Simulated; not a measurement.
# LaGe2Pd2: a single point and what it writes

The system is LaGe2Pd2, a structure type of another compound, with these elements put in. Wanted, at the geometry given: whether it is a metal or has a gap, how the charge is shared and how far the cell is from equilibrium.

Computed, not measured: unnamed code, DFT, PBE, no spin polarisation, plane waves, PAW.

## Step 1: The system as given

It takes space group I4/mmm (No. 139, tetragonal). The conventional cell has a = 4.172 Å, b = 4.172 Å, c = 10.465 Å, α = 90.00°, β = 90.00°, γ = 90.00°. Around La (site symmetry 4/mmm) lie 8 Ge at 3.21 Å and 8 Pd at 3.35 Å. Ge (site symmetry 4mm) has 4 Pd at 2.49 Å and 1 Ge at 2.51 Å as nearest neighbours. Around Pd (site symmetry -4m2) lie 4 Ge at 2.49 Å.

Its coordinates follow in the input file.

It is a restart: the density comes from an earlier run on this cell.

## Step 2: The run

The input, input.yaml:

```yaml
crystal:
  lattice:
    - [0.0, 4.171541, 0.0]
    - [4.171541, 0.0, 0.0]
    - [2.085771, 2.085771, -5.232596]
  atoms:
    - { symbol: La, position: [0.0, 0.0, 0.0] }
    - { symbol: Ge, position: [0.38, 0.38, 0.24] }
    - { symbol: Ge, position: [0.62, 0.62, 0.76] }
    - { symbol: Pd, position: [0.75, 0.25, 0.5] }
    - { symbol: Pd, position: [0.25, 0.75, 0.5] }
  symmetry: { tolerance: 0.0003 }
kpoints:
  mp_grid: { grid: [9, 9, 9], shift: [0, 0, 0] }
  band_path:
    path:
      - [0.0, 0.0, 0.0]
      - [0.5, 0.5, 0.5]
      - [0.5, 0.5, 0.25]
      - [0.0, 0.5, 0.0]
      - [0.0, 0.0, 0.0]
      - [0.0, 0.0, -0.5]
      - [0.0, 0.42055462, -0.28972269]
      - [0.0, 0.57944538, 0.28972269]
      - [0.0, 0.0, 0.0]
      - [0.5, 0.5, 0.5]
      - [0.42055462, 0.57944538, 0.5]
    npoints: 6
magnetization:
  spin_polarized: false
scf:
  occupations: { method: fermi_dirac, width: 0.0495 }
  lower_state_search: "off"
  max_iter: 200
hamiltonian:
  pseudopotentials: { kind: paw }
  xc: pbe
basis:
  ecutwfc: 420
  fft_grid_basis: typed
output:
  forces: true
  stress: true
  eigenvalues: true
  bader: true
  populations: true
  elf: true
  write_potential: true
  volumetric_format: npy
  dos:
    e_range: [-12, 8]
    de: 0.05
    projected: { site_lists: { Ge: [Ge], La: [La], Pd: [Pd] } }
checkpoint:
  read: saved_state
```

What does the calculation give? Wanted: largest force; pressure; character; Bader charges.

The runs gave:

| quantity | value |
| --- | --- |
| largest force | 0.342 eV/Å on Ge |
| pressure | 10.6 GPa |
| formation energy (elements from separate runs) | -0.78 eV/atom |
| character | metal |
| density of states, mean within 0.25 eV of the Fermi level | 3.5 per eV per cell |
| Bader charges | La +1.44, Ge -0.17, Pd -0.55 e |

**Reading.** The cell is metallic; within 0.25 eV of the Fermi level the density of states averages 3.5 per eV per cell, mostly Pd d (31 %), Ge p (30 %) and La d (26 %). At 10.6 GPa the cell is compressed and would expand, and unequal principal stresses would change its shape. Against the elements' reference phases (La dhcp, Ge diamond, Pd fcc; separate runs with the same functional) the formation energy is -0.78 eV per atom, so it is bound against them, though other compounds may compete. Ge feels the largest force, 0.34 eV/Å, so the positions are not relaxed.

The run behind this (5 atoms in its input) took 68 s of wall time on one thread (processor not recorded). The program was a development build.
